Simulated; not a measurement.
Level of theory: DFT PBE, scalar-relativistic, plane waves, PAW. All cells share a 420 eV cutoff and Γ-centred k meshes spaced at most about 0.3 Å⁻¹ (about 0.25 or finer for metals, 2π included). No spin polarisation.

Each guess is relaxed in cell and atoms at zero pressure, on a coarse mesh first where it starts far from rest and then on a converged one. The steps can't lower the symmetry of the start, but it can rise. Energies are static (0 K, no zero-point motion).

Two unrelaxed guesses for Na2Al2O:

A.

```yaml
crystal:
  lattice:
    - [4.56817, 0.00000, 0.00000]
    - [-2.28408, 3.95615, 0.00000]
    - [0.00000, 0.00000, 5.02849]
  atoms:
    - { symbol: Na, position: [0.33333, 0.66667, 0.14457] }
    - { symbol: Na, position: [0.66667, 0.33333, 0.14457] }
    - { symbol: Al, position: [0.33333, 0.66667, 0.65819] }
    - { symbol: Al, position: [0.66667, 0.33333, 0.65819] }
    - { symbol: O, position: [0.00000, 0.00000, 0.17957] }
```

B.

```yaml
crystal:
  lattice:
    - [2.62400, -2.80051, 0.00000]
    - [2.62400, 2.80051, 0.00000]
    - [0.00000, 0.00000, 6.29623]
  atoms:
    - { symbol: Na, position: [0.00000, 0.50000, 0.50000] }
    - { symbol: Na, position: [0.50000, 0.00000, 0.50000] }
    - { symbol: Al, position: [0.50000, 0.50000, 0.17260] }
    - { symbol: Al, position: [0.50000, 0.50000, 0.82740] }
    - { symbol: O, position: [0.00000, 0.00000, 0.50000] }
```

Problem. Do they relax into the same structure? If not, which is lower?

Solution. No. A ends lower, by 227 meV/atom. A: P6mm at 18.2 Å³/atom → P6/mmm at 22.8 Å³/atom; B: Cmmm at 18.5 Å³/atom → P4/mmm at 29.3 Å³/atom. Counting Al or Na atoms around O (for each partner element, those within 1.25 times its shortest distance or 1.15 times the sum of covalent radii, where it is the nearest in units of that sum or under 1.3), the end of A has O 6 and the end of B has O 4. End of A. Conventional cell: a = 4.348 Å, c = 6.951 Å. Na is surrounded by 3 Na at 2.51 Å and 3 O at 2.51 Å; Al has 3 Al at 2.51 Å; O is surrounded by 6 Na at 2.51 Å. End of B. Conventional cell: a = 4.263 Å, c = 8.061 Å. Na is surrounded by 2 O at 2.13 Å and 4 Na at 3.01 Å; around Al lies 1 Al at 2.59 Å; O has 4 Na at 2.13 Å.

Ends held by symmetry can be saddle points. Neither end is the lowest form computed: that has space group P-3m1 (No. 164) and lies 0.43 eV/atom below the better end. Some candidate types were left out of the draw beforehand, so a known form may be missing.
